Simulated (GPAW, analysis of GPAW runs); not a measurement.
# Neutral bond-centred H (muonium) in Ge: hyperfine coupling against experiment (GPAW)

Subject: neutral bond-centred H (muonium) in Ge. Wanted: its hyperfine coupling, in one set-up (RPBE, plane waves 500 eV, 32-site cell, RPBE lattice, k: the single point 1/4 1/4 1/4 then 2x2x2 shifted). The model is a cell of 32 host atoms with 1 H put in. The isotropic coupling follows from the spin density at the nucleus, the nuclear g-factor and the total spin.

Measured beforehand: 1H (muon value / 3.1833) (muon value divided by the ratio of moments 3.1833; muon (Mu, light H isotope)), printed as -96.5 MHz: -30.31 MHz, by muon spin resonance (leading '2' in as_printed is a garbled minus sign) (quoted in “Muonium as a hydrogen analogue in silicon and germanium: Quantum effects and hyperfine parameters”, 1999, A. R. Porter, M. D. Towler, and R. J. Needs, quoting earlier work (1988)). The runs below try to reproduce this.

Calculated with GPAW 26.7.0; GPAW plane-wave PAW DFT, RPBE; relaxation of all atoms of a defect supercell.

### Step 1. The structure

The cell holds 33 atoms: 32 Ge and 1 H. Its edges and angles: a = 10.079 Å, b = 10.079 Å, c = 10.079 Å, α = 109.5°, β = 109.5°, γ = 109.5°. It derives from Ge (space group Fd-3m). Nearest the centre at fractional (0.370, 0.508, 0.478): H33 at 0.02 Å, Ge23 at 1.72 Å, Ge11 at 1.73 Å, Ge27 at 3.01 Å, Ge8 at 3.06 Å, Ge2 at 3.13 Å, Ge32 at 3.23 Å, Ge26 at 3.30 Å.

The host's primitive cell comes from a first run (GPAW plane-wave PAW DFT, RPBE; relaxation of cell and atoms of a defect-free cell): vectors of 4.115, 4.115 and 4.115 Å. That is 24.63 Å³ an atom, 8.8 % over the diffraction cell's volume. The supercell is built on it.

### Step 2. Relaxation, charge 0

Every later number rests on the structure around the defect, so the atoms are relaxed at the host's lattice first.

Input file run.py:

```python
import numpy as np
from ase.io import read, write
from ase.parallel import parprint, world
from gpaw import GPAW, PW
from ase.optimize import BFGS

atoms = read('POSCAR')
magmoms = np.zeros(len(atoms))
magmoms[[32, 22, 10, 26]] = 1 / 4
atoms.set_initial_magnetic_moments(magmoms)
calc = GPAW(mode=PW(500),
            xc='RPBE',
            kpts=[[0.25, 0.25, 0.25]],
            occupations={'name': 'fermi-dirac', 'width': 0.01, 'fixmagmom': True},
            nbands=73,
            convergence={'density': 1e-05, 'forces': 0.001},
            maxiter=150,
            symmetry='off',
            txt='gpaw.txt')
atoms.calc = calc
opt = BFGS(atoms, trajectory='relax.traj', logfile='-')
done = opt.run(fmax=0.02, steps=80)
parprint('Converged:', done)
energy = atoms.get_potential_energy()
forces = atoms.get_forces()
parprint(f'Energy: {energy:.6f} eV, largest force {np.linalg.norm(forces, axis=1).max():.4f} eV/A')
calc.write('gs.gpw')
write('final.xyz', atoms)
parprint('Moments:', atoms.get_magnetic_moments().round(3))
for s in range(calc.get_number_of_spins()):
    parprint('Levels (eV), spin', s, calc.get_eigenvalues(kpt=0, spin=s)[-16:].round(3))
```

Input file POSCAR:

```
Ge H 
 1.0000000000000000
    -5.8191592916340324    5.8191592916340324    5.8191592916340351
     5.8191592916340333   -5.8191592916340316    5.8191592916340342
     5.8191592916340307    5.8191592916340316   -5.8191592916340342
 Ge  H  
  32   1
Direct
  0.0021907979272728  0.0011103823502615  0.5019592016379852
  0.0003057600516611  0.2497497039488338  0.2480869957812972
 -0.0005652098303032  0.4985026908042982  0.0008658584858198
  0.0002360080760727  0.7503591697069358  0.7521601898586457
  0.2478205318315221 -0.0014900759823494  0.2479841712943178
  0.2483364369594791  0.2501291702876534  0.0006162289533484
  0.2510644863727710  0.5003856940369026  0.7522618674081154
  0.2497033463529592  0.7513775936455382  0.4990152885723343
  0.5004862143451090  0.0016636807028799  0.0021259131957336
  0.4986368950434433  0.2475785465344625  0.7486497148310318
  0.5460232961128318  0.5015854233437961  0.5018499541823086
  0.4999414423042625  0.7492925800455003  0.2516225493157030
  0.7514348619920985  0.0014380884863441  0.7524079214748879
  0.7505336974640564  0.2486513593607123  0.4985334624346442
  0.7518869906204575  0.5001986699153453  0.2496605545024082
  0.7503064358673963  0.7480958749225826 -0.0008679898596074
 -0.0008397261352871 -0.0023869810425711  0.2487577510083882
 -0.0022170607935647  0.2484531824188889 -0.0019544980534099
 -0.0016877456258183  0.4977313657739337  0.7481973758737989
  0.0009815237053893  0.7485835493550406  0.4996061824360191
  0.2521647656269180  0.0009451965346920  0.0019291844945206
  0.2495459486883535  0.2509451025292450  0.7485578174823586
  0.2075690619496751  0.5004579058835578  0.5022475267215077
  0.2487675362102634  0.7501036803291602  0.2480539789319922
  0.4999145935222132 -0.0011243609723404  0.7478959707314231
  0.5010056636720053  0.2516875127514884  0.4994779678294169
  0.5009373360410692  0.4995073567813774  0.2485575371103549
  0.4994521080013675  0.7516239193568522 -0.0003732208651398
  0.7476503487636720 -0.0009949520820533  0.4993627773586647
  0.7521325803641741  0.2502562385747684  0.2513639634865311
  0.7512530947701674  0.4999736028713682 -0.0011759295300665
  0.7496838201498691  0.7506312574220509  0.7482837644909608
  0.3694233595414890  0.5053592022232135  0.4764692323851674
```

The run is started by

```console
> OMP_NUM_THREADS=1 mpirun -n 4 gpaw python run.py > stdout
```

Output:

```text
__  _  _
 | _ |_)|_||  |
 |__||  | ||/\| - 26.7.0

Input parameters:
  mode=PW(ecut=500.0),
  convergence={'density': 1e-05, 'forces': 0.001},
  kpts=KPoints(kpts=array([[0.25, 0.25, 0.25]])),
  maxiter=150,
  nbands=73,
  occupations=Occupations(name='fermi-dirac', width=0.01, fixmagmom=True),
  symmetry=Symmetry(point_group=False, time_reversal=False),
  xc=XC(name='RPBE')

Diagonalizing LCAO Hamiltonian
Converting LCAO to pw mode

                Ge
             Ge
                  Ge
               Ge  Ge        Ge
                    Ge Ge
                 Ge GeGe Ge
           Ge         Ge
                Ge        Gee Ge
             Ge         Ge
                  Ge Ge     Ge  Ge
                   Ge        Ge  Ge
                       Ge            Ge
                    Ge             Ge
                         Ge

Atoms  # Å, Bohr magnetons
|    | symbol |         x |         y |         z |    initial magnetic moments |
|----|--------|-----------|-----------|-----------|-----------------------------|
|  0 |     Ge |  2.914693 |  2.927268 | -2.901770 | ( 0.0000,  0.0000,  0.0000) |
|  1 |     Ge |  2.895212 | -0.007896 |  0.011455 | ( 0.0000,  0.0000,  0.0000) |
|  2 |     Ge |  2.909194 | -2.899117 |  2.892539 | ( 0.0000,  0.0000,  0.0000) |
|  3 |     Ge |  8.742026 |  0.011854 | -0.009107 | ( 0.0000,  0.0000,  0.0000) |
|  4 |     Ge | -0.007719 |  2.893838 | -0.009623 | ( 0.0000,  0.0000,  0.0000) |
|  5 |     Ge |  0.014018 | -0.006846 |  2.897065 | ( 0.0000,  0.0000,  0.0000) |
|  6 |     Ge |  5.828371 |  2.926692 | -0.004723 | ( 0.0000,  0.0000,  0.0000) |
|  7 |     Ge |  5.823172 | -0.015473 |  2.921600 | ( 0.0000,  0.0000,  0.0000) |
|  8 |     Ge | -2.890357 |  2.915099 |  2.909719 | ( 0.0000,  0.0000,  0.0000) |
|  9 |     Ge |  2.895563 |  5.817460 | -0.014165 | ( 0.0000,  0.0000,  0.0000) |
| 10 |     Ge |  2.661754 |  3.178936 |  3.175857 | ( 0.0000,  0.0000,  0.2500) |
| 11 |     Ge |  2.915246 |  0.013218 |  5.805260 | ( 0.0000,  0.0000,  0.0000) |
| 12 |     Ge |  0.014031 |  8.742732 |  0.002706 | ( 0.0000,  0.0000,  0.0000) |
| 13 |     Ge | -0.019488 |  5.821579 |  2.913371 | ( 0.0000,  0.0000,  0.0000) |
| 14 |     Ge | -0.011800 |  2.917429 |  5.833271 | ( 0.0000,  0.0000,  0.0000) |
| 15 |     Ge | -0.017915 |  0.007813 |  8.724493 | ( 0.0000,  0.0000,  0.0000) |
[...]
| 32 |      H |  3.563683 |  1.981618 |  2.317849 | ( 0.0000,  0.0000,  0.2500) |

Unit cell  # Å
| periodic |         x |         y |         z |   lengths |     angles |
|----------|-----------|-----------|-----------|-----------|------------|
|      yes | -5.819159 |  5.819159 |  5.819159 | 10.079080 | 109.471221 |
|      yes |  5.819159 | -5.819159 |  5.819159 | 10.079080 | 109.471221 |
|      yes |  5.819159 |  5.819159 | -5.819159 | 10.079080 | 109.471221 |

Number of symmetries: 1
Symmetry operations  # r_c * U_cc + t_c -> r_c
|   | kind |            matrix            |
|---|------|------------------------------|
| 0 |  E   |  1, 0, 0,  0, 1, 0,  0, 0, 1 |

BZ-sampling:
  Number of BZ points: 1
  Number of IBZ points: 1

K-points  # in reciprocal-cell coordinates
|   |                                coordinates |     weight |
|---|--------------------------------------------|------------|
| 0 | (  0.25000000,   0.25000000,   0.25000000) | 1.00000000 |

Plane wave coefficients: 19908
Cutoff: 500.0 eV

Spin-components: 2 (collinear spins)
Bands:           73
Projectors:      163
Spin-degeneracy: 1
Datatype:        complex128

Density:
  Valence electrons: 129.0
  Components: 2
  Grid points: [54 54 54]
  Charge: 0.0  # |e|

Potential:
  Grid points: [54 54 54]

species:
  Ge:
    name:    Germanium
    Z:       32.0
    valence: 4
    core:    28
    charge:  0.0  # [|e|]
    compensation charges:
      type: gauss
      rc: 0.32  # [Å]
      lmax: 2
    cutoffs:
      filter: 1.77  # [Å]
      core: 3.42  # [Å]
    projectors
    | kind |    occ | energy [eV] | rcut [Å] |
    |------|--------|-------------|----------|
    |   4s |  2.000 |     -11.662 |    1.005 |
    |   4p |  2.000 |      -3.859 |    1.005 |
    |    s |        |      15.549 |    1.005 |
    |    p |        |      23.352 |    1.005 |
    |    d |        |       0.000 |    1.005 |

    Using partial waves for Ge as LCAO basis

  H:
    name:    Hydrogen
    Z:       1.0
    valence: 1
    core:    0
    charge:  0.0  # [|e|]
    compensation charges:
      type: gauss
      rc: 0.15  # [Å]
      lmax: 2
    cutoffs:
      filter: 0.85  # [Å]
      core: 0.53  # [Å]
    projectors
    | kind |    occ | energy [eV] | rcut [Å] |
    |------|--------|-------------|----------|
    |   1s |  1.000 |      -6.572 |    0.476 |
    |    s |        |      20.639 |    0.476 |
    |    p |        |       0.000 |    0.476 |

    Using partial waves for H as LCAO basis

Reference energy: -1827331.367776  # eV

eigensolver:
  PPCG
  Converge bands: occupied
  niter=2

density mixing:
  MSR1-Mixer
  Pratt-step length: 0.05
  Maximum mixing coefficient: 0.75
  Old densities: 10
  SVD Regularization: 0.005
  Good broyden scale: 1.0
  Trust region scale: 1.0
  Backstep threshold: 4.0
  History deletion threshold: 6.0
  Fourier metric: weight=20.0, sigma=0.015

occupation numbers:
  Fixed magnetic moment: 1.000
  Fermi-Dirac:
    width: 0.0100  # eV

poisson solver:
  ecut: 4000.0  # eV

xc functional:
  name: RPBE with 2 nearest neighbor stencil

Initialization done in: 2.670 s

convergence criteria:
- Maximum integral of absolute [dens]ity change: 1e-05 electrons / valence electron
- Maximum change in the atomic [forces] across last 2 cycles: 0.001 eV/Ang OR
Maximum error relative to the maximum force is below inf
- Maximum [total energy] change in last 3 cyles: 0.0005 eV / valence electron
- Maximum integral of absolute [eigenst]ate change: 4e-08 eV^2 / valence electron
maximum number of iterations: 150

SCF iterations
|iter     | |      energy | eigst |  dens |force |  magmom |
|---------|-|-------------|-------|-------|------|---------|
|iter:   1| | -132.139917 | -0.40 |       |      |  +0.9886|
|iter:   2| | -132.176498 | -2.47 | -0.86 |      |  +0.9892|
|iter:   3| | -132.160215c| -2.24 | -0.88 |      |  +0.9971|
|iter:   4| | -132.303214 | -2.30 | -1.47 |      |  +0.9995|
|iter:   5| | -132.196400 | -2.64 | -1.82 |      |  +0.9997|
|iter:   6| | -132.200216 | -3.98 | -2.26 |      |  +0.9999|
|iter:   7| | -132.200708c| -4.59 | -2.59 |      |  +1.0000|
|iter:   8| | -132.201009c| -5.16 | -2.87 |      |  +1.0000|
|iter:   9| | -132.201063c| -5.88 | -3.21 |      |  +1.0000|
[...]
Unit cell  # Å
| periodic |         x |         y |         z |   lengths |     angles |
|----------|-----------|-----------|-----------|-----------|------------|
|      yes | -5.819159 |  5.819159 |  5.819159 | 10.079080 | 109.471221 |
|      yes |  5.819159 | -5.819159 |  5.819159 | 10.079080 | 109.471221 |
|      yes |  5.819159 |  5.819159 | -5.819159 | 10.079080 | 109.471221 |

Initialization done in: 1.443 s

convergence criteria:
- Maximum integral of absolute [dens]ity change: 1e-05 electrons / valence electron
- Maximum change in the atomic [forces] across last 2 cycles: 0.001 eV/Ang OR
Maximum error relative to the maximum force is below inf
- Maximum [total energy] change in last 3 cyles: 0.0005 eV / valence electron
- Maximum integral of absolute [eigenst]ate change: 4e-08 eV^2 / valence electron
maximum number of iterations: 150

SCF iterations
|iter     | |      energy | eigst |  dens |force |  magmom |
|---------|-|-------------|-------|-------|------|---------|
|iter:   1| | -132.475202c| -5.74 |       |      |  +1.0003|
|iter:   2| | -132.475195c| -7.30 | -3.66 |      |  +1.0003|
|iter:   3| | -132.475178c| -6.72 | -3.72 |      |  +1.0002|
[...]
|iter:   5| | -132.475176c| -7.61c| -4.28 |      |  +1.0001|
|iter:   6| | -132.475176c| -7.90c| -4.59 |      |  +1.0000|
|iter:   7| | -132.475176c| -8.39c| -4.80 |      |  +1.0000|
|iter:   8| | -132.475176c| -8.89c| -5.15c|-1.89 |  +1.0000|
|iter:   9| | -132.475176c| -9.32c| -5.46c|-3.76c|  +1.0000|

Converged in 9 steps
SCF loop duration: 23.927 s (2.659 s/step)
Energy contributions relative to reference atoms: (reference = -1827331.367776)

Energy contributions:
  Kinetic:         303.278349
  Coulomb:        -271.997107
  Zero:              0.038841
  External:          0.000000
  Xc:             -163.795259
  Entropy:          -0.000000
  Spinorbit:         0.000000
  ----------------------------
  Free energy:    -132.475176
  Extrapolated:   -132.475176

dipole moment: (40.001180, 259.763416, -39.956760)  # |e|*Ang

Total magnetic moment: (0.000000, 0.000000, 0.999999)

Local magnetic moments
|        x |        y |         z |
|----------|----------|-----------|
[...]
Fermi levels: 5.557, 4.975
Eigenvalues  # (at kpt = [0.250, 0.250, 0.250])
| band index |      eig [eV] | occ [0-1] |      eig [eV] | occ [0-1] |
|------------|---------------|-----------|---------------|-----------|
[...]
|        ... |               |           |               |           |
[...]
Gap: 0.179 eV
Transition (v -> c):
  (s=0, k=0, n=64, [0.25, 0.25, 0.25]) -> (s=1, k=0, n=64, [0.25, 0.25, 0.25])
No difference between direct/indirect transitions

Forces  # eV/Ang
|        x |        y |        z |
|----------|----------|----------|
[...]
Ge
             Ge
                  Ge
               Ge  Ge         Ge
                 Ge Ge Ge
                    GeGe Ge
           Ge         Ge
                Ge        Gee Ge
             Ge         Ge
                  Ge Ge     Ge  Ge
                   Ge        Ge  Ge
                       Ge            Ge
                     Ge            Ge
                         Ge

Atoms  # Å, Bohr magnetons
|    | symbol |         x |         y |         z |    initial magnetic moments |
|----|--------|-----------|-----------|-----------|-----------------------------|
[...]
| 24 |     Ge |  1.462633 |  7.275870 | -1.455086 | ( 0.0000,  0.0000,  0.0041) |
| 25 |     Ge |  1.390222 |  4.420888 |  1.444383 | ( 0.0000,  0.0000,  0.0036) |
| 26 |     Ge |  1.386758 |  1.435042 |  4.432625 | ( 0.0000,  0.0000,  0.0036) |
| 27 |     Ge |  1.460454 | -1.464369 |  7.284813 | ( 0.0000,  0.0000,  0.0042) |
| 28 |     Ge | -1.467694 |  7.276450 |  1.465365 | ( 0.0000,  0.0000,  0.0115) |
| 29 |     Ge | -1.451198 |  4.330979 |  4.339527 | ( 0.0000,  0.0000,  0.0168) |
| 30 |     Ge | -1.471480 |  1.458569 |  7.290815 | ( 0.0000,  0.0000,  0.0115) |
| 31 |     Ge |  4.374531 |  4.421199 |  4.429624 | ( 0.0000,  0.0000,  0.0036) |
| 32 |      H |  3.631227 |  2.172899 |  2.189792 | ( 0.0000,  0.0000, -0.0035) |

Unit cell  # Å
| periodic |         x |         y |         z |   lengths |     angles |
|----------|-----------|-----------|-----------|-----------|------------|
|      yes | -5.819159 |  5.819159 |  5.819159 | 10.079080 | 109.471221 |
|      yes |  5.819159 | -5.819159 |  5.819159 | 10.079080 | 109.471221 |
|      yes |  5.819159 |  5.819159 | -5.819159 | 10.079080 | 109.471221 |

Initialization done in: 1.547 s

convergence criteria:
- Maximum integral of absolute [dens]ity change: 1e-05 electrons / valence electron
- Maximum change in the atomic [forces] across last 2 cycles: 0.001 eV/Ang OR
Maximum error relative to the maximum force is below inf
- Maximum [total energy] change in last 3 cyles: 0.0005 eV / valence electron
- Maximum integral of absolute [eigenst]ate change: 4e-08 eV^2 / valence electron
maximum number of iterations: 150

SCF iterations
|iter     | |      energy | eigst |  dens |force |  magmom |
|---------|-|-------------|-------|-------|------|---------|
|iter:   1| | -132.475276c| -5.88 |       |      |  +1.0002|
|iter:   2| | -132.475268c| -7.42c| -3.68 |      |  +1.0002|
|iter:   3| | -132.475252c| -6.72 | -3.76 |      |  +1.0001|
|iter:   4| | -132.475250c| -7.62c| -4.10 |      |  +1.0001|
|iter:   5| | -132.475250c| -7.74c| -4.35 |      |  +1.0001|
|iter:   6| | -132.475250c| -8.05c| -4.66 |      |  +1.0000|
|iter:   7| | -132.475250c| -8.57c| -4.88 |      |  +1.0000|
|iter:   8| | -132.475250c| -9.06c| -5.24c|-1.93 |  +1.0000|
|iter:   9| | -132.475250c| -9.50c| -5.61c|-4.01c|  +1.0000|

Converged in 9 steps
SCF loop duration: 23.155 s (2.573 s/step)
Energy contributions relative to reference atoms: (reference = -1827331.367776)

Energy contributions:
  Kinetic:         303.280291
  Coulomb:        -271.999134
  Zero:              0.038836
  External:          0.000000
  Xc:             -163.795243
  Entropy:          -0.000000
  Spinorbit:         0.000000
  ----------------------------
  Free energy:    -132.475250
  Extrapolated:   -132.475250

dipole moment: (40.030738, 259.769037, -39.992926)  # |e|*Ang

Total magnetic moment: (0.000000, 0.000000, 1.000000)

Local magnetic moments
|        x |        y |         z |
|----------|----------|-----------|
[...]
Fermi levels: 5.557, 4.975
Eigenvalues  # (at kpt = [0.250, 0.250, 0.250])
| band index |      eig [eV] | occ [0-1] |      eig [eV] | occ [0-1] |
|------------|---------------|-----------|---------------|-----------|
[...]
|        ... |               |           |               |           |
[...]
|         65 |         5.697 |     0.000 |         5.756 |     0.000 |
|         66 |         5.766 |     0.000 |         5.782 |     0.000 |
|         67 |         5.766 |     0.000 |         5.782 |     0.000 |
|         68 |         6.065 |     0.000 |         6.204 |     0.000 |
|         69 |         6.525 |     0.000 |         6.581 |     0.000 |
|         70 |         6.639 |     0.000 |         6.669 |     0.000 |
|         71 |         6.647 |     0.000 |         6.679 |     0.000 |
|         72 |         6.648 |     0.000 |         6.679 |     0.000 |

Gap: 0.179 eV
Transition (v -> c):
  (s=0, k=0, n=64, [0.25, 0.25, 0.25]) -> (s=1, k=0, n=64, [0.25, 0.25, 0.25])
No difference between direct/indirect transitions

Forces  # eV/Ang
|        x |        y |        z |
|----------|----------|----------|
[...]
| -0.00437 |  0.00584 | -0.00166 |  # Ge  25
|  0.00132 |  0.00821 | -0.00275 |  # Ge  26
|  0.00147 |  0.00135 | -0.00254 |  # Ge  27
| -0.00072 |  0.00654 |  0.00260 |  # Ge  28
|  0.00329 | -0.00022 |  0.00230 |  # Ge  29
|  0.00695 | -0.00114 | -0.00960 |  # Ge  30
|  0.00071 |  0.00755 |  0.00452 |  # Ge  31
|  0.00055 |  0.00081 | -0.00105 |  # H   32

# Writing to gs.gpw (mode='')
```

It took 13 min on 4 MPI ranks of Arm Neoverse V2, shared host; peak memory 1.8 GiB.

Step by step (22 of 26):

```tsv
step	energy less that of the first step (eV)
0	0.0000
1	-0.0706
2	-0.2051
4	-0.2418
5	-0.2500
6	-0.2539
7	-0.2562
8	-0.2590
10	-0.2631
11	-0.2653
12	-0.2677
13	-0.2694
14	-0.2702
15	-0.2706
17	-0.2715
18	-0.2720
19	-0.2724
20	-0.2729
21	-0.2734
23	-0.2740
24	-0.2741
25	-0.2742
```

The atoms that moved most (Å):

```tsv
atom	dx	dy	dz	length
H33	0.068	0.191	-0.128	0.240
Ge26	-0.065	0.064	-0.029	0.096
Ge2	-0.004	-0.060	-0.069	0.092
Ge32	0.015	0.072	0.053	0.091
Ge27	-0.051	-0.020	0.057	0.079
Ge8	0.056	-0.052	0.008	0.077
Ge7	0.046	-0.006	-0.052	0.069
Ge20	0.040	-0.046	-0.003	0.061
```

Final coordinates:

```xyz
33
Lattice="-5.8192 5.8192 5.8192 5.8192 -5.8192 5.8192 5.8192 5.8192 -5.8192" Properties=species:S:1:pos:R:3 pbc="T T T"
Ge    2.9152    2.8941   -2.9112
Ge    2.8908   -0.0683   -0.0577
Ge    2.9118   -2.9182    2.9076
Ge    8.7163    0.0223    0.0323
Ge   -0.0150    2.8982    0.0091
Ge   -0.0157   -0.0001    2.9076
Ge    5.8739    2.9203   -0.0564
Ge    5.8791   -0.0678    2.9296
Ge   -2.9078    2.8951    2.9030
Ge    2.9127    5.8273    0.0093
Ge    2.6393    3.1700    3.1805
Ge    2.9110   -0.0004    5.8353
Ge   -0.0099    8.7173    0.0151
Ge   -0.0310    5.8411    2.9224
Ge   -0.0346    2.9134    5.8528
Ge   -0.0100    0.0084    8.7265
Ge    1.4555    1.4556   -1.4615
Ge    1.4539   -1.4718    1.4644
Ge    7.2955    1.4421   -1.4758
Ge    7.2978   -1.4893    1.4511
Ge   -1.4648    1.4588    1.4677
Ge    4.3528    4.3551   -1.4621
Ge    4.6258    1.1830    1.1945
Ge    4.3548   -1.4708    4.3649
Ge    1.4626    7.2759   -1.4551
Ge    1.3902    4.4209    1.4444
Ge    1.3868    1.4350    4.4326
Ge    1.4605   -1.4644    7.2848
Ge   -1.4677    7.2765    1.4654
Ge   -1.4512    4.3310    4.3395
Ge   -1.4715    1.4586    7.2908
Ge    4.3745    4.4212    4.4296
H     3.6312    2.1729    2.1898
```

Neighbours of H33 at the end:

```tsv
atom	distance (Å)
Ge23	1.720
Ge11	1.720
Ge27	3.258
Ge8	3.259
Ge2	3.259
Ge32	3.259
Ge26	3.261
Ge7	3.261
```

This step gave:

- total moment: 1.0000 μB

First to last step the energy falls by 0.274 eV; the largest move, 0.24 Å, is that of H33. Judged within 0.08 Å, the space group went from P1 to R-3m.

(Part 1 of 2 ends here.)

[Logs are printed without paths, hosts, clocks, repeated set-up lines and the standing remarks that a program may print on its own settings, such as how far it seeks lower states.]

[Hosts, paths, dates, database ids (printed as entryN), source tags and the programs' standing remarks are cut or masked in the printed files.]

[For some hosts the program warned that the k-mesh of the response run may be too coarse for force constants and the static dielectric constant; such warnings are not shown here.]
